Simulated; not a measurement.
Method: DFT PBE, scalar-relativistic, plane waves, PAW. All cells share a 420 eV cutoff and Γ-centred k meshes spaced about 0.3 Å⁻¹ or finer (0.25 for metals, 2π included). No spin polarisation.

Temperature and zero-point effects are left out.

Compare these two cells of Si5P2, each relaxed at this level.

A.

```
Si P
1.0
     3.77940    0.00000    0.00000
    -1.88970    3.27306    0.00000
     0.00000    0.00000   10.84760
Si P
5 2
Direct
  0.33333 0.66667 0.31551
  0.66667 0.33333 0.68449
  0.00000 0.00000 0.39128
  0.00000 0.00000 0.60872
  0.00000 0.00000 0.00000
  0.33333 0.66667 0.10597
  0.66667 0.33333 0.89403
```

B.

```
Si P
1.0
     1.88909    1.09066   10.84047
    -1.88909    1.09066   10.84047
     0.00000   -2.18133   10.84047
Si P
5 2
Direct
  0.22838 0.22838 0.22838
  0.77162 0.77162 0.77162
  0.46364 0.46364 0.46364
  0.53636 0.53636 0.53636
  0.00000 0.00000 0.00000
  0.29783 0.29783 0.29783
  0.70217 0.70217 0.70217
```

Question: Which form is favoured at zero pressure, and by what margin per atom?

Answer: B is lower, by 7 meV/atom. A has space group P-3m1 (No. 164), 19.2 Å³/atom and no gap on its mesh; B has space group R-3m (No. 166), 19.1 Å³/atom and no gap. Counting Si atoms around P (those within 1.25 times the shortest such distance or 1.15 times the sum of covalent radii; a plus sign parts nearer from farther groups), A has P 4 and B has P 1+3. A and B both hold Si–Si nets. In A, Si on a site of symmetry 3m has 1 P at 2.27 Å and 3 Si at 2.33 Å; Si on a second site of symmetry 3m is surrounded by 4 Si at 2.33–2.36 Å; P is surrounded by 1 Si at 2.27 Å and 3 Si at 2.47 Å; 1 more site not described. In B, Si on a site of symmetry 3m has 1 P at 2.26 Å and 3 Si at 2.33 Å; around Si on a second site of symmetry 3m lie 4 Si at 2.33–2.37 Å; around P lie 1 Si at 2.26 Å and 3 Si at 2.47 Å; 1 more site not described. Both come from trial cells of a structure search, whose lowest cell (P-3m1, 22.3 Å³/atom) lies 44 meV/atom below the lower of the two.

The k mesh leaves some 4 meV/atom of noise in the energy of each metallic cell. With atoms moved at random, A came back. B had no clear such test and can be a saddle point. Some candidate types were left out of the draw beforehand, so a known form may be missing.

Cost: 3 of the runs behind this (PBE cell relaxation; inputs of 7 to 14 atoms) took 82 s to 4.3 min of wall time each, on one thread of Intel Xeon at 2.5 GHz (Skylake/Cascade Lake). Launch command: `dft run input.yaml --threads 1 --pin off --max-ram 2560MiB --backend cpu --events-out ev --progress --plain --runs-dir out`. The hosts were shared, and the program was a development build.
